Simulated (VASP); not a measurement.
**MgTe in VASP 6.6.1, single-point calculation**

INCAR

```
LASPH = .TRUE.
IBRION = -1
ISMEAR = -1
ENCUT = 520
NSW = 0
NBANDS = 11
SIGMA = 0.02
LCHARG = .FALSE.
ISIF = 2
LREAL = .FALSE.
METAGGA = RTPSS
EDIFF = 1E-7
NELM = 80
PREC = Accurate
LWAVE = .FALSE.
```

KPOINTS

```
KPOINTS created by Atomic Simulation Environment
0
Gamma
8 8 8
0 0 0
```

POSCAR

```
Mg Te
 1.0000000000000000
     0.0000000000000000    2.9754042787118458    2.9754042787118458
     2.9754042787118458   -0.0000000000000000    2.9754042787118458
     2.9754042787118458    2.9754042787118458    0.0000000000000000
 Mg  Te
   1   1
Cartesian
  0.0000000000000000 -0.0000000000000000 -0.0000000000000000
  2.9754042787118462  2.9754042787118462  2.9754042787118462
```

The recommended PBE PAW datasets give the neutral cell 8 valence electrons.

Command

```
mpirun -np 1 vasp_std
```

Task: Predict the outcome of this run.

Result: It converged. Results: gap between bands v and c on the k mesh 0.67 eV; least direct gap on the k mesh 2.50 eV; pressure -0.2 GPa. Band v is the last that the valence electrons fill when counted band by band, and c is the next.

OSZICAR

```
N       E                     dE             d eps       ncg     rms          rms(c)
DAV:   1     0.447396840737E+02    0.44740E+02   -0.33640E+03   646   0.627E+02
DAV:   2     0.135287568324E+02   -0.31211E+02   -0.29743E+02   846   0.122E+02
DAV:   3     0.114526364184E+02   -0.20761E+01   -0.20590E+01   912   0.329E+01
DAV:   4     0.114192353797E+02   -0.33401E-01   -0.33394E-01   868   0.474E+00
DAV:   5     0.114186422548E+02   -0.59312E-03   -0.59312E-03   895   0.616E-01    0.347E+00
DAV:   6     0.113805645713E+02   -0.38078E-01   -0.41115E+00   644   0.220E+01    0.256E+00
DAV:   7     0.114217970382E+02    0.41232E-01   -0.28631E-01   758   0.251E+00    0.737E-01
DAV:   8     0.114195133138E+02   -0.22837E-02   -0.13055E-02   698   0.673E-01    0.550E-01
DAV:   9     0.114209748382E+02    0.14615E-02   -0.52960E-03   701   0.282E-01    0.751E-02
DAV:  10     0.114208843872E+02   -0.90451E-04   -0.85508E-04   722   0.136E-01    0.120E-01
DAV:  11     0.114208856516E+02    0.12643E-05   -0.14025E-05   737   0.249E-02    0.119E-01
DAV:  12     0.114208840346E+02   -0.16169E-05   -0.24226E-07   757   0.290E-03    0.114E-01
DAV:  13     0.114209018665E+02    0.17832E-04   -0.56827E-05   659   0.457E-02    0.978E-02
DAV:  14     0.114208961664E+02   -0.57001E-05   -0.40530E-06   674   0.147E-02    0.489E-02
DAV:  15     0.114208941159E+02   -0.20505E-05   -0.30885E-06   686   0.981E-03    0.152E-02
DAV:  16     0.114208934796E+02   -0.63637E-06   -0.34378E-07   682   0.324E-03    0.552E-03
DAV:  17     0.114208932392E+02   -0.24043E-06   -0.57619E-08   337   0.164E-03    0.221E-03
DAV:  18     0.114208933742E+02    0.13509E-06   -0.74638E-09   322   0.672E-04    0.375E-04
DAV:  19     0.114208933467E+02   -0.27516E-07   -0.83653E-10   328   0.217E-04
   1 F= 0.11420893E+02 E0= 0.11420893E+02  d E =-.576942E-09
```

On sound settings PBE gives a gap of 0.43 eV on its mesh and a pressure of 0.5 GPa for the intended cell.

Run time: the VASP run behind this (2 atoms in its input) took 58 s of wall time on one MPI rank of Intel Xeon Platinum 8488C. The host was shared with other jobs, which can slow a run.
